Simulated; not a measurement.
Bands of SiRu

```xyz
4
Lattice="4.0666 0.0000 0.0000 -2.0333 3.5217 0.0000 0.0000 0.0000 4.7715" Properties=species:S:1:pos:R:3 pbc="T T T"
Ru    0.0000    2.3478   -0.2958
Ru    2.0333    1.1739    2.0899
Si    0.0000    2.3478    2.0899
Si    2.0333    1.1739    4.4757
```

Atom numbers follow the list: Ru1, Ru2, Si3, Si4.

The cell was built from the wurtzite type and relaxed in the same program, and has space group P6_3/mmc; it needn't be a known or the stable phase. The relaxation left the symmetry of that type.

The calculation used DFT, PBE, all-electron LAPW, scalar-relativistic.

Numerical set-up: a Γ-centred 10×10×5 k mesh, Fermi–Dirac smearing of 0.03 eV, basis error target 1 meV/atom, no spin polarisation.

Points in fractions of the reciprocal vectors of this cell: Γ (0, 0, 0), M (0.5, 0, 0), K (0.333, 0.333, 0), A (0, 0, 0.5), L (0.5, 0, 0.5), H (0.333, 0.333, 0.5). The path joins them by straight lines in the order Γ–M–K–Γ–A–L–H–A–L; legs that retrace an earlier one aren't tabulated. Energies are in eV from the Fermi level.

(1) Metal or insulator at this level of theory?

(2) Tabulate bands 41 to 47, counted from the lowest band of the run, along the path.

Results:

(1) No gap opens: metallic or semimetallic.

(2) 
| k (1/Å) | point | band 41 | band 42 | band 43 | band 44 | band 45 | band 46 | band 47 |
| --- | --- | --- | --- | --- | --- | --- | --- | --- |
| 0.00 | Γ | -2.68 | -2.19 | -0.65 | -0.65 | 2.16 | 3.54 | 3.87 |
| 0.22 |  | -2.77 | -2.05 | -0.57 | -0.35 | 2.00 | 2.82 | 3.15 |
| 0.45 |  | -2.84 | -1.84 | -0.41 | 0.34 | 0.82 | 1.84 | 2.11 |
| 0.67 |  | -2.17 | -1.83 | -0.38 | -0.26 | 0.59 | 1.13 | 1.71 |
| 0.89 | M | -1.96 | -1.70 | -0.80 | -0.21 | -0.08 | 1.40 | 1.60 |
| 1.02 |  | -2.03 | -1.64 | -0.83 | -0.26 | -0.19 | 1.40 | 1.64 |
| 1.15 |  | -2.23 | -1.53 | -0.88 | -0.58 | -0.15 | 1.40 | 1.77 |
| 1.28 |  | -2.42 | -1.45 | -0.90 | -0.82 | -0.11 | 1.38 | 1.97 |
| 1.41 | K | -2.45 | -1.44 | -0.89 | -0.89 | -0.09 | 1.36 | 2.24 |
| 1.66 |  | -2.09 | -1.73 | -0.70 | -0.43 | -0.16 | 1.50 | 1.59 |
| 1.92 |  | -2.59 | -1.82 | -0.34 | 0.50 | 0.58 | 1.05 | 2.02 |
| 2.18 |  | -2.77 | -2.01 | -0.55 | -0.26 | 1.92 | 2.66 | 2.87 |
| 2.44 | Γ | -2.68 | -2.19 | -0.65 | -0.65 | 2.16 | 3.54 | 3.87 |
| 2.60 |  | -2.41 | -2.39 | -0.60 | -0.60 | 2.83 | 3.50 | 3.92 |
| 2.77 |  | -1.90 | -1.90 | -0.52 | -0.52 | 3.53 | 4.12 | 4.12 |
| 2.93 |  | -1.35 | -1.35 | -0.59 | -0.59 | 3.77 | 4.52 | 4.52 |
| 3.10 | A | -0.88 | -0.88 | -0.88 | -0.88 | 4.19 | 4.19 | 5.14 |
| 3.32 |  | -0.92 | -0.92 | -0.86 | -0.86 | 3.47 | 3.47 | 4.64 |
| 3.54 |  | -1.02 | -1.02 | -0.88 | -0.88 | 1.94 | 1.94 | 3.73 |
| 3.76 |  | -1.13 | -1.13 | -1.10 | -1.10 | 0.86 | 0.86 | 2.97 |
| 3.99 | L | -1.34 | -1.34 | -1.18 | -1.18 | 0.57 | 0.57 | 2.67 |
| 4.12 |  | -1.57 | -1.57 | -0.93 | -0.93 | 0.58 | 0.58 | 2.41 |
| 4.25 |  | -1.82 | -1.82 | -0.58 | -0.58 | 0.61 | 0.61 | 1.86 |
| 4.37 |  | -2.01 | -2.01 | -0.24 | -0.24 | 0.65 | 0.65 | 1.30 |
| 4.50 | H | -2.08 | -2.08 | -0.05 | -0.05 | 0.65 | 0.65 | 1.04 |
| 4.76 |  | -1.74 | -1.74 | -0.51 | -0.51 | 0.86 | 0.86 | 1.74 |
| 5.02 |  | -1.16 | -1.16 | -0.79 | -0.79 | 1.67 | 1.67 | 2.98 |
| 5.28 |  | -0.93 | -0.93 | -0.85 | -0.85 | 3.28 | 3.28 | 4.34 |
| 5.53 | A | -0.88 | -0.88 | -0.88 | -0.88 | 4.19 | 4.19 | 5.14 |

Run time: the run behind this (4 atoms in its input) took 51 s on one thread (processor not recorded). The program was a development build.
